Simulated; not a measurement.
All numbers below come from DFT PBE, scalar-relativistic, plane waves, PAW. All cells share a 420 eV cutoff and Γ-centred k meshes spaced at most about 0.3 Å⁻¹ (about 0.25 or finer for metals, 2π included). No spin polarisation.

All energies are static (0 K, no zero-point motion).

**Question.** Which of these relaxed structures of Zr2Si2C is the lowest in energy?
1.

```xyz
5
Lattice="3.5157 0.0000 0.0000 -1.7578 3.0447 0.0000 0.0000 0.0000 7.4220" Properties=species:S:1:pos:R:3 pbc="T T T"
Zr    0.0000    2.0298    6.1809
Zr    1.7578    1.0149    1.2411
Si    0.0000    2.0298    3.1520
Si    1.7578    1.0149    4.2700
C     0.0000    0.0000    0.0000
```

2.

```xyz
5
Lattice="3.6787 0.0000 0.0000 0.0000 3.6787 0.0000 0.0000 0.0000 5.6384" Properties=species:S:1:pos:R:3 pbc="T T T"
Zr    0.0000    1.8393    4.6551
Zr    1.8393    0.0000    0.9833
Si    0.0000    1.8393    1.7859
Si    1.8393    0.0000    3.8525
C     0.0000    0.0000    2.8192
```

3.

```xyz
10
Lattice="3.8686 0.0000 0.0000 -1.3898 5.7992 0.0000 -0.7594 -1.8157 7.5574" Properties=species:S:1:pos:R:3 pbc="T T T"
Zr   -0.2478    3.5057    4.4693
Zr    1.1784   -0.2710    7.4868
Zr    1.9671    0.4778    3.0881
Zr    0.5410    4.2545    0.0706
Si    0.0677   -0.2837    1.3761
Si    1.7642    1.6623    5.6100
Si    1.6516    4.2672    6.1813
Si   -0.0448    2.3212    1.9474
C    -0.0209    4.2193    2.3286
C     1.7402   -0.2358    5.2288
```

4.

```xyz
5
Lattice="-1.5885 3.4111 3.6719 1.5885 -3.4111 3.6719 1.5885 3.4111 -3.6719" Properties=species:S:1:pos:R:3 pbc="T T T"
Zr    1.5885    0.0000    1.6583
Zr    0.0000    3.4111    2.0137
Si    0.0000    1.2384    3.6719
Si    1.5885    2.1727    0.0000
C     0.0000    0.0000    0.0000
```

**Answer.** 1. The next of these, cell 4, lies 0.35 eV/atom higher. Forms: cell 1 P-3m1; cell 4 Immm; cell 3 P-1; cell 2 P-4m2. Counting C or Si atoms around Zr (for each partner element, those within 1.25 times its shortest distance or 1.15 times the sum of covalent radii, where it is the nearest in units of that sum or under 1.3; a slash parts the counts of unlike sites): cell 1 has Zr 7; cell 4 has Zr 8; cell 3 has Zr 7/8; cell 2 has Zr 8. Cell 1 holds Si–Si nets (shortest 2.32 Å); cell 4 holds Si–Si pairs (shortest 2.48 Å) (bonds between like non-metal atoms; other contacts aren't counted). Origin: cell 1, cell 2 and cell 4, invented; cell 3, invented, then shaken at random and relaxed again. Shaken at random and relaxed again, cell 1 came back. Shaken at random and relaxed again, cell 2 falls into a cell with space group Pm (No. 6), 0.31 eV/atom lower, so it is a saddle point or a shallow minimum.

Cells without such a test can be saddle points. Some structure types and database cells were kept out of the candidates from the start, so a known form may be missing.
